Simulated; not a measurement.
## Competing defect configurations in wurtzite GaAs, charge 0

Calculated with an electronic-structure code (density functional theory, PAW, plane waves); no spin–orbit coupling unless a column names it. Supercell Ga47MgAs47, charge 0, a = 11.967 Å, b = 13.818 Å, c = 13.141 Å, α = 90.00°, β = 90.00°, γ = 90.00°, the single k point (¼, ¼, ¼) without its symmetry partners. All starts hold the same atoms, so total energies compare directly. Each was relaxed with PBEsol in a fixed cell.

Starts (places in fractions of the cell):
- start 1: Mg started on a Ga site and an As vacancy, 2.45 Å apart on the ideal sites at (0.500, 0.417, 0.500; 0.333, 0.333, 0.437)
- start 2: Mg started on a Ga site and an As vacancy, 10.10 Å apart on the ideal sites at (0.500, 0.417, 0.500; 0.000, 0.833, 0.937)
- start 3: Mg started on a Ga site and an As vacancy, 2.46 Å apart on the ideal sites at (0.500, 0.417, 0.500; 0.500, 0.417, 0.687)
- start 4: Mg started on a Ga site and an As vacancy, 4.11 Å apart on the ideal sites at (0.500, 0.417, 0.500; 0.500, 0.417, 0.187)

Q: Which start is likely to end lowest, and by about how much?

A: PBEsol: start 1, by 0.03 eV over the next.

```tsv
start	PBEsol energy above the lowest (eV)	moment (μB; PBEsol)	nearest atoms at the end (Å)
start 1	0.00	0 (no spin)	As 2.65, As 2.65, As 2.65, Ga 3.25
start 2	0.85	0 (no spin)	As 2.53, As 2.53, As 2.54, As 2.54
start 3	0.03	0 (no spin)	As 2.63, As 2.63, As 2.66, Ga 3.18
start 4	0.75	0 (no spin)	As 2.53, As 2.53, As 2.54, As 2.54
```

The two lowest structures lie within 0.03 eV by PBEsol, inside the errors of such a cell. By PBEsol, against the pair started farthest apart (start 2), the nearest (start 1) lies 0.85 eV lower; the far pair isn't yet free of its partner and images. Two or more spare electrons ran without spin, so states with unpaired spins weren't tried; where they sit decides much of these differences.

Nearest atoms count from the first placed atom, else from the first vacant site. Each end is a point of small forces, not tested as a minimum, and a lower structure may exist that no start reached.

Run times: 4 timed runs behind this (PBEsol relaxation; inputs of 95 atoms) took 22 to 47 s of wall time each, on one NVIDIA GB300 GPU, with 8 threads of Arm Neoverse V2. Launch command: `dft run in.yaml --threads 8 --pin off --max-ram 118750MiB --runs-dir r --events-out ev --progress --plain --backend cuda --devices 0,`. The hosts were shared, and the program was a development build.
